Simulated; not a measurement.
## Calculated quadrupolar parameters for InSb

The cell is a COD entry, its atoms then relaxed with PBE in this cell.

```yaml
crystal:
  lattice:
    - [5.35700, 0.00000, 0.00000]
    - [0.00000, 5.71200, 0.00000]
    - [0.00000, 0.00000, 3.06300]
  atoms:
    - { symbol: In, position: [0.00000, 0.00000, 0.17224] }
    - { symbol: In, position: [0.50000, 0.50000, 0.82776] }
    - { symbol: Sb, position: [0.50000, 0.00000, 0.71496] }
    - { symbol: Sb, position: [0.00000, 0.50000, 0.28504] }
```

Atom numbers follow the list; atoms alike are taken as one site, whose name carries the number of the first.

Level of theory: DFT, LDA, plane waves and PAW, scalar-relativistic, 420 eV cutoff, Γ-centred 9×8×15 k-points, Fermi–Dirac smearing 0.05 eV.

V_zz is the principal component of the electric field gradient with the largest magnitude, η = (V_xx − V_yy)/V_zz and C_Q = eQV_zz/h.

115In: I = 9/2, Q = 772.0 mb; ¹²³Sb: I = 7/2, Q = -692.0 mb. Nuclear quadrupole moments: year-2017 set (Pyykkö).

```csv
site,atoms (order as listed),first shell,"V_xx, V_yy, V_zz (10²¹ V/m²)",η,C_Q (MHz)
In,"1, 2","6 Sb at 2.88–3.15 Å, 2 In at 3.06 Å","2.06, 3.65, -5.71",0.28,-107
Sb,"3, 4","6 In at 2.88–3.15 Å, 2 Sb at 3.06 Å; also 2 In at 3.94 Å","-0.52, -11.41, 11.93",0.91,-200
```

At this cell the LDA pressure is 8 GPa, so with LDA the cell would grow if it were relaxed. The run finds no gap above 0.1 eV (a metal, or nearly one), so the gradients can move by 10 % or more with the k-mesh. Without spin–orbit coupling (the program notes it for In and Sb) the gradients can shift by some per cent, and by up to a factor of two, as the program warns.

Hardware: 1 thread of Intel Xeon Platinum 8259CL CPU @ 2.50GHz (Skylake/Cascade Lake) (x86_64; 16 cores open to the job, memory cap 3.0 GiB, no GPU), a shared host with a load of 0.4 a core. Wall time 45 s, CPU time 45 s, peak memory 0.76 GiB.
